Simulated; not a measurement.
## YbAs: rattling a relaxed structure

The cell was reached from a generator's guess, though it ends in a space group that the part of the Crystallography Open Database at hand lists for this formula.

Level of theory: DFT PBE, scalar-relativistic, plane waves, PAW. Cutoff 420 eV; k points 10×10×6 on the computed 4-atom cell (Γ-centred); Gaussian smearing, width 0.10 eV; no spin polarisation.

The cell below (4 atoms, space group Fm-3m (No. 225)) is relaxed within its symmetry.

```
Yb As
1.0
     4.04816    0.00000    0.68564
     0.00000    4.10524    0.00000
    -0.97671    0.00000    5.72002
Yb As
2 2
Direct
  0.75003 0.75000 0.75000
  0.24997 0.25000 0.25000
  0.74997 0.75000 0.25001
  0.25003 0.25000 0.74999
```

For the test a repeat of it with 8 atoms (edges 4.11, 5.80, 8.21 Å) was strained at random (σ = 1.5 % a component), the atoms were moved at random (σ = 0.15 Å), and all was relaxed again on a coarse 6×4×4 mesh (in the run’s order of axes) with 0.20 eV smearing, with no symmetry imposed.

An odd number of electrons in the primitive cell allows no gap without spin; a larger cell or a magnetic state could open one. The 4f shell of Yb is treated without a Hubbard U. Trial moments died out on the coarse mesh, so the last step has no spin; another magnetic start might hold.

Problem. Is the structure stable against such a distortion?

Solution. It returns, within 1 meV/atom of the unmoved cell on that mesh and with the same symmetry when read at 0.1 Å (P-1 at 0.01 Å, so small strains and shifts remain). So it is stable against the distortions that fit this cell and that this random move excites. Modes that don't fit the cell aren't tested.

Wall times with 4 to 8 atoms in the input, where recorded: PBE single point (2 runs), 20 to 25 s each; PBE cell relaxation (3 runs), 61 s to 4.6 min each. They ran on one thread of Intel Xeon 6975P-C (Granite Rapids). Launch command: `dft run input.yaml --threads 1 --pin off --max-ram 2560MiB --backend cpu --events-out ev --progress --plain --runs-dir out`. The times give a sense of scale, and aren't a controlled comparison. The hosts were shared, and the program was a development build.
